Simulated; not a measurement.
**HgSb (zincblende structure)**

Level of theory: DFT, PBEsol, scalar-relativistic, no spin polarisation; plane waves to 420 eV with PAW datasets, 10×10×10 k-mesh, Gaussian smearing of 0.05 eV; PAW files: the program's generated set soft_2.

Space group F-43m (No. 216). a = 6.403 Å, b = 6.403 Å, c = 6.403 Å, α = 90.00°, β = 90.00°, γ = 90.00°
| atom | site | symmetry | x | y | z |
| --- | --- | --- | --- | --- | --- |
| Hg | 4a | -43m | 0.0000 | 0.0000 | 0.0000 |
| Sb | 4d | -43m | 0.2500 | 0.2500 | 0.7500 |

The cell came from substitution into a structure type; whether the compound takes it is for experiment to say.

The cell above was scaled in volume, its shape and atoms being fixed by the lattice's symmetry. Energies are counted from the cell above.

Cell and atoms are those of this level's equilibrium.

```json
{"V (Å³/atom)": "31.502", "ΔE (meV/atom)": "7.98", "P from the stress (GPa)": "2.00"}
{"V (Å³/atom)": "32.158", "ΔE (meV/atom)": "1.90", "P from the stress (GPa)": "0.96"}
{"V (Å³/atom)": "32.814", "ΔE (meV/atom)": "0.00", "P from the stress (GPa)": "-0.01"}
{"V (Å³/atom)": "33.471", "ΔE (meV/atom)": "1.83", "P from the stress (GPa)": "-0.86"}
{"V (Å³/atom)": "34.127", "ΔE (meV/atom)": "6.94", "P from the stress (GPa)": "-1.61"}
```

**Question.** Do the energies and the pressures agree? Compare −ΔE/ΔV between neighbouring points (1 meV/Å³ = 0.1602 GPa) with the mean of their pressures.

**Answer.** 
```csv
interval (Å³/atom),−ΔE/ΔV (GPa),mean P (GPa)
31.50 to 32.16,1.5,1.5
32.16 to 32.81,0.5,0.5
32.81 to 33.47,-0.4,-0.4
33.47 to 34.13,-1.2,-1.2
```
They differ by 0.01 GPa at most.

**Question.** What do the two routes give for V0, B0 and B0′?

**Answer.** A third-order Birch–Murnaghan fit of the energies: V0 = 32.81 Å³/atom, B0 = 45 GPa, B0′ = 5.0. A polynomial of P in ln V, with B = −dP/d ln V at P = 0: V0 = 32.81 Å³/atom, B0 = 46 GPa, B0′ = 4.4. B0′ isn't converged to its last digit.

B0·V0 = 45.4 GPa × 32.81 Å³ = 9.29 eV/atom sets the scale: near the minimum ΔE ≈ ½ B0 V0 x², with x = V/V0 − 1, and a pressure of 0.5 GPa squeezes the volume by about 1 %. At the ends of the curve: x = −4.0 % predicts 7.4 meV/atom and the run gives 8.0; x = +4.0 % predicts 7.5 meV/atom and the run gives 6.9. The curve is steeper than the parabola on the compressed side and flatter on the expanded side: the bulk modulus rises with pressure.

No spin–orbit coupling, a notable omission for heavy elements. The cell is a metal with an odd number of electrons, and spin polarisation wasn't tried.

Run times: 5 of the runs behind this (PBEsol single point; inputs of 2 atoms) took 2.8 to 15 s of wall time each (median 2.9 s), on 4 threads (processor not recorded). The program was a development build.
